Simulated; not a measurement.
# Stability checks on a candidate for Mo3W2

The structure comes from a generated guess, relaxed at this level; another structure or a mixture of phases may lie lower.

The calculation used DFT PBE, scalar-relativistic, plane waves, PAW. The final run on the 5-atom cell used 420 eV, a Γ-centred 16×16×16 mesh, 0.10 eV smearing and no spin polarisation.

```xyz
5
Lattice="-1.5850 1.5850 7.9264 1.5850 -1.5850 7.9264 1.5850 1.5850 -7.9264" Properties=species:S:1:pos:R:3 pbc="T T T"
Mo    0.0000    0.0000    6.3496
Mo    0.0000    0.0000    0.0000
Mo    0.0000    0.0000    9.5032
W     0.0000    0.0000   12.6889
W     0.0000    0.0000    3.1639
```

The zero of energy is the elements' standard structures at the same level; no fitted shifts are applied.

Question: These tests were run: energy against the elements; phonons at Γ; elastic tensor. What do they show?

Answer:

```json
{"test": "energy against the elements", "result": "0.00 eV/atom"}
{"test": "phonons at Γ", "result": "lowest optical mode 118 cm⁻¹"}
{"test": "elastic tensor", "result": "least eigenvalue 115 GPa"}
```

It fails none of these tests outright. Whether a mixture of other phases lies lower isn't tested here. Phonons away from Γ weren't computed. Undecided within the accuracy: energy against the elements.

For metals, differences of a few meV/atom aren't resolved. These runs have no spin–orbit coupling, which can matter for W. The run for the phonons used a 16×16×16 k mesh and Fermi–Dirac smearing of 0.15 eV. The run for the elastic tensor used a 16×16×16 k mesh and Fermi–Dirac smearing of 0.15 eV.

Wall time of the runs, where recorded: PBE single point (2 runs, 5 atoms), 8.5 to 26 s each; PBE cell relaxation (2 runs, 5 atoms), 2.1 to 2.8 min each; PBE phonon run, 38 min; PBE elastic-constant run (5 atoms), 46 min. They ran on 4 threads of AMD EPYC (Zen 3). Launch command: `dft run input.yaml --threads 4 --pin off --max-ram 8192MiB --backend cpu --events-out ev --progress --plain --runs-dir out`. This isn't a like-for-like benchmark. The hosts were shared with other jobs. The program was a development build.
